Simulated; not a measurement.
All cells: G0W0@PBE, full frequency by contour deformation, all-electron datasets in plane waves (scalar-relativistic, Gaussian nuclei); response cutoff 200 eV, empty bands to 200 eV, primitive cells on a 4×4×4 mesh, no spin-orbit coupling. Band edges are those of the mesh. The mesh is coarse, the sums aren't at the basis limit and many cells are compressed or hypothetical, so the values aren't those of the ambient crystals.

Order these cells by the G0W0 gap between the Kohn-Sham band edges, smallest first.
A.
```cif
data_structure
_symmetry_space_group_name_H-M 'P 1'
_symmetry_Int_Tables_number 1
_cell_length_a 3.8000
_cell_length_b 3.8000
_cell_length_c 3.8000
_cell_angle_alpha 90.000
_cell_angle_beta 90.000
_cell_angle_gamma 90.000
_cell_volume 54.87
loop_
_atom_site_label
_atom_site_type_symbol
_atom_site_fract_x
_atom_site_fract_y
_atom_site_fract_z
_atom_site_occupancy
Tl1 Tl 0.00000 0.00000 0.00000 1
Cl1 Cl 0.50000 0.50000 0.50000 1
```
B.
```
C
1.0
     0.00000    1.78350    1.78350
     1.78350    0.00000    1.78350
     1.78350    1.78350    0.00000
C
2
Direct
  0.00000 0.00000 0.00000
  0.25000 0.25000 0.25000
```
C.
```cif
data_structure
_symmetry_space_group_name_H-M 'P 1'
_symmetry_Int_Tables_number 1
_cell_length_a 3.7194
_cell_length_b 3.7194
_cell_length_c 3.7194
_cell_angle_alpha 60.000
_cell_angle_beta 60.000
_cell_angle_gamma 60.000
_cell_volume 36.38
loop_
_atom_site_label
_atom_site_type_symbol
_atom_site_fract_x
_atom_site_fract_y
_atom_site_fract_z
_atom_site_occupancy
K1 K 0.00000 0.00000 0.00000 1
F1 F 0.50000 0.50000 0.50000 1
```
D.
```
CELL_PARAMETERS angstrom
1.35100 0.78000 4.56767
-1.35100 0.78000 4.56767
0.00000 -1.56000 4.56767
ATOMIC_POSITIONS crystal
Al 0.00000 0.00000 0.00000
Li 0.50000 0.50000 0.50000
O 0.25000 0.25000 0.25000
O 0.75000 0.75000 0.75000
```
E.
```xyz
3
Lattice="0.0000 2.4704 2.4704 2.4704 0.0000 2.4704 2.4704 2.4704 0.0000" Properties=species:S:1:pos:R:3 pbc="T T T"
Zr    0.0000    0.0000    0.0000
O     1.2352    1.2352    1.2352
O     3.7056    3.7056    3.7056
```

A (3.15 eV), E (5.13 eV), B (5.86 eV), D (9.63 eV), C (10.04 eV).

Model cells at fixed atoms, which needn't be the relaxed known crystals.
